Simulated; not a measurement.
Put SiO2 in C2/m (No. 12): Si on 4g and 2d; O on 4i and 8j. A trial structure of SiO2 was built thus: 3-, 6-connected net, the two elements on its two kinds of vertex.

The calculation used DFT PBE, scalar-relativistic, plane waves, PAW. Cutoff 420 eV, Γ-centred mesh, Gaussian smearing, no spin polarisation.

The zero of energy is the elements' standard structures at the same level (O₂ as a molecule); no fitted shifts are applied.

Task: Predict the relaxed structure.

Result:

Space group C2/m (No. 12). a = 5.010 Å, b = 7.689 Å, c = 4.741 Å, α = 90.00°, β = 117.42°, γ = 90.00°
```tsv
atom	site	symmetry	x	y	z
Si	4g	2	0.5000	0.1793	0.0000
Si	2d	2/m	0.5000	0.0000	0.5000
O	4i	m	0.6945	0.0000	0.2715
O	8j	1	0.7122	0.1694	0.7828
```

Si on a site of symmetry 2 is surrounded by 6 O at 1.77–1.83 Å; Si on a site of symmetry 2/m is surrounded by 6 O at 1.76–1.82 Å; O on a site of symmetry m has 3 Si at 1.76–1.83 Å; O on a site of symmetry 1 has 3 Si at 1.77–1.82 Å. Another local minimum with the same sites may exist.

Task: Where does its energy lie, and is it a metal?

Result: The energy over the elements is −2.500 eV/atom and the gap on the 6×6×6 mesh of the 9-atom cell is 5.73 eV. It lies below the elements, which doesn't yet make it stable against other compounds or structures.

The last run used Gaussian smearing of 0.02 eV. Kohn–Sham gaps at this level usually fall short of measured ones. A later test with randomly moved atoms came back to the same energy, though modes that don't fit the test's cell weren't probed.

Wall times with 9 atoms in the input, where recorded: PBE single point, 3.8 s; PBE cell relaxation (2 runs), 32 to 58 s each. They ran on one thread of Intel Xeon Platinum 8259CL (Skylake/Cascade Lake). Launch command: `dft run input.yaml --threads 1 --pin off --max-ram 2560MiB --backend cpu --events-out ev --progress --plain --runs-dir out`. Each time covers all that its run computed. The hosts were shared, so the times are rough. The program was a development build.
